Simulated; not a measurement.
# GeSe2: a single-point run

Aim: a sound single-point run of GeSe2. The structure is shown as the input types it. The cell is built on a prototype (CdI2 type) and needn't be the phase found in nature.

Computed with an electronic-structure code (density functional or hybrid calculation with the settings of its input, plane waves (as first typed), unless a step's input says otherwise).

2 further runs of the same task are left out: 2 that didn't finish.

**1. The starting structure**

The structure is trigonal, space group P-3m1 (No. 164). Conventional cell: a = 3.598 Å, b = 3.598 Å, c = 6.146 Å, α = 90.00°, β = 90.00°, γ = 120.00°. Around Ge (site symmetry -3m) lie 6 Se at 2.56 Å. Se (site symmetry 3m) has 3 Ge at 2.56 Å as nearest neighbours.

Coordinates:

```cif
data_structure
_symmetry_space_group_name_H-M 'P-3m1'
_symmetry_Int_Tables_number 164
_cell_length_a 3.5983
_cell_length_b 3.5983
_cell_length_c 6.1462
_cell_angle_alpha 90.000
_cell_angle_beta 90.000
_cell_angle_gamma 120.000
_cell_volume 68.92
loop_
_atom_site_label
_atom_site_type_symbol
_atom_site_symmetry_multiplicity
_atom_site_Wyckoff_symbol
_atom_site_fract_x
_atom_site_fract_y
_atom_site_fract_z
_atom_site_occupancy
Ge1 Ge 1 a 0.00000 0.00000 0.00000 1
Se1 Se 2 d 0.33333 0.66667 0.24238 1
```

**2. The run**

File input.yaml:

```yaml
crystal:
  lattice:
    - [3.5983186786, 0.0, 0.0]
    - [-1.7991593393, 3.1162353866, 0.0]
    - [0.0, 0.0, 6.1461566117]
  atoms:
    - { symbol: Ge, position: [0.0, 0.0, 0.0] }
    - { symbol: Se, position: [0.3333333333, 0.6666666667, 0.2423790611] }
    - { symbol: Se, position: [0.6666666667, 0.3333333333, 0.7576209389] }
kpoints:
  mp_grid: { grid: [1, 1, 1] }
hamiltonian:
  xc: r2scan
scf:
  occupations: { method: fermi_dirac, width: 0.02 }
  n_extra_bands: 4
output:
  forces: true
  stress: true
  eigenvalues: true
```

Command:

```sh
$ dft run input.yaml --threads 4 --pin off --max-ram 3686MiB --backend cpu --events-out ev --progress --plain --runs-dir out
```

**Question.** How will this run end, and is anything wrong with its input?

The program finished normally. It gives a pressure of 42 GPa, which is large; a structure far from rest gives such values too, whatever the setting.

Look at the input: kpoints.mp_grid.grid is [1, 1, 1]. The zone is sampled at a single point, which suits only large cells or molecules.

To check: set kpoints.mp_grid.grid to [6, 6, 4].

Cost: of two timed runs behind this (inputs of 3 atoms), the shorter needed 4.6 s of wall time and the longer 6.6 s, on 4 threads (processor not recorded). For example: r2SCAN single point, 6.6 s. The program was a development build.
